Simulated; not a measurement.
Method: DFT PBE, scalar-relativistic, plane waves, PAW. Cutoff 420 eV, Γ-centred meshes of about 0.25 Å⁻¹ or finer for metals and 0.3 Å⁻¹ for insulators (2π included), Gaussian smearing. No spin polarisation.

Temperature and zero-point effects are left out.

Compare these two cells of Cd3O, each relaxed at this level.

A.

```
Cd O
1.0
     3.34125    0.00000    0.00000
     0.00000    3.34125    0.00000
     0.00000    0.00000   13.37213
Cd O
6 2
Direct
  0.00000 0.50000 0.90884
  0.50000 0.00000 0.09116
  0.00000 0.50000 0.27698
  0.50000 0.00000 0.72302
  0.00000 0.50000 0.57775
  0.50000 0.00000 0.42225
  0.50000 0.00000 0.91021
  0.00000 0.50000 0.08979
```

B.

```
Cd O
1.0
     3.36030    0.00000    0.00000
    -1.68015    2.91010    0.00000
     0.00000    0.00000    7.56362
Cd O
3 1
Direct
  0.66667 0.33333 0.81183
  0.33333 0.66667 0.18817
  0.00000 0.00000 0.50000
  0.00000 0.00000 0.00000
```

Problem. Which form is favoured at zero pressure, and by what margin per atom?

Solution. B is lower, by 9 meV/atom. A has space group P4/nmm (No. 129), 18.7 Å³/atom and no gap on its mesh; B has space group P-3m1 (No. 164), 18.5 Å³/atom and no gap. In A, around Cd on its first site lie 5 O at 2.36–2.42 Å and 12 Cd at 3.34–3.43 Å; Cd on its second site is surrounded by 1 O at 2.50 Å, 4 Cd at 3.06 Å and 8 Cd at 3.34–3.43 Å; around O lie 6 Cd at 2.36–2.50 Å; 1 more site not described. In B, Cd on a site of symmetry 3m is surrounded by 3 O at 2.41 Å, 3 Cd at 3.05 Å and 9 Cd at 3.36–3.44 Å; around Cd on a site of symmetry -3m lie 6 Cd at 3.05 Å, 6 Cd at 3.36 Å and 2 O at 3.78 Å; O has 6 Cd at 2.41 Å, 6 O at 3.36 Å and 2 Cd at 3.78 Å. Both come from trial cells of a structure search, whose lowest cell (P-3m1, 18.5 Å³/atom) lies 39 meV/atom below the lower of the two.

For metals, differences of a few meV/atom aren't resolved. Trial moments fell under 0.15 μB along the way in P4/nmm and P-3m1; another start might hold them. With atoms moved at random, B ended within 5 meV/atom of its own energy, in a cell of lower symmetry. Other cells relaxed within their symmetry can be saddle points. Some structure types and database cells were kept out of the candidates from the start, so a known form may be missing.

Wall-clock times with 4 to 8 atoms in the input, where recorded: PBE single point (4 runs), 3.4 to 19 s each; PBE cell relaxation (3 runs), 25 to 95 s each. They ran on one thread of AMD EPYC 9R45 (Zen 5). Launch command: `dft run input.yaml --threads 1 --pin off --max-ram 2560MiB --backend cpu --events-out ev --progress --plain --runs-dir out`. Each time covers all that its run computed. The hosts were shared, and the program was a development build.
